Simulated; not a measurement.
# Tl2Br3: rattling a relaxed structure

The cell was found from a structure generator's guess, not taken from experiment.

Level of theory: DFT PBE, scalar-relativistic, plane waves, PAW. Settings: cutoff 420 eV, Γ-centred mesh 6×6×8 on the computed 5-atom cell, Gaussian smearing of 0.10 eV; no spin polarisation.

The cell below (5 atoms, space group P4mm (No. 99)) is relaxed within its symmetry.

```
Tl Br
1.0
     5.93932    0.00000    0.00000
     0.00000    5.93932    0.00000
     0.00000    0.00000    5.79801
Tl Br
2 3
Direct
  0.50000 0.50000 0.55815
  0.00000 0.00000 0.87318
  0.50000 0.50000 0.06702
  0.50000 0.00000 0.59234
  0.00000 0.50000 0.59234
```

For the test a repeat of it with 10 atoms (edges 5.80, 5.94, 11.88 Å) was strained at random (σ = 1.5 % a component), the atoms were moved at random (σ = 0.05 Å), and all was relaxed again on a coarse 4×4×2 mesh (in the run’s order of axes) with 0.20 eV smearing, with no symmetry imposed.

Spin–orbit coupling, which can matter for Tl, is left out. An odd number of electrons in the primitive cell allows no gap without spin; a larger cell or a magnetic state could open one.

Question: Does it come back?

Answer: It returns, within 1 meV/atom of the unmoved cell on that mesh and with the same symmetry when read at 0.1 Å (P1 at 0.01 Å, so small strains and shifts remain). No instability shows in this cell; modes of other wave vectors, which need another repeat, aren't tested.

Wall time of the runs, where recorded: PBE single point (10 atoms), 23 s; PBE cell relaxation (2 runs, 5 to 10 atoms), 97 s to 2 min each. They ran on one thread of Intel Xeon Platinum 8259CL (Skylake/Cascade Lake). Launch command: `dft run input.yaml --threads 1 --pin off --max-ram 2560MiB --backend cpu --events-out ev --progress --plain --runs-dir out`. Each time covers all that its run computed. The hosts were shared with other jobs. The program was a development build.
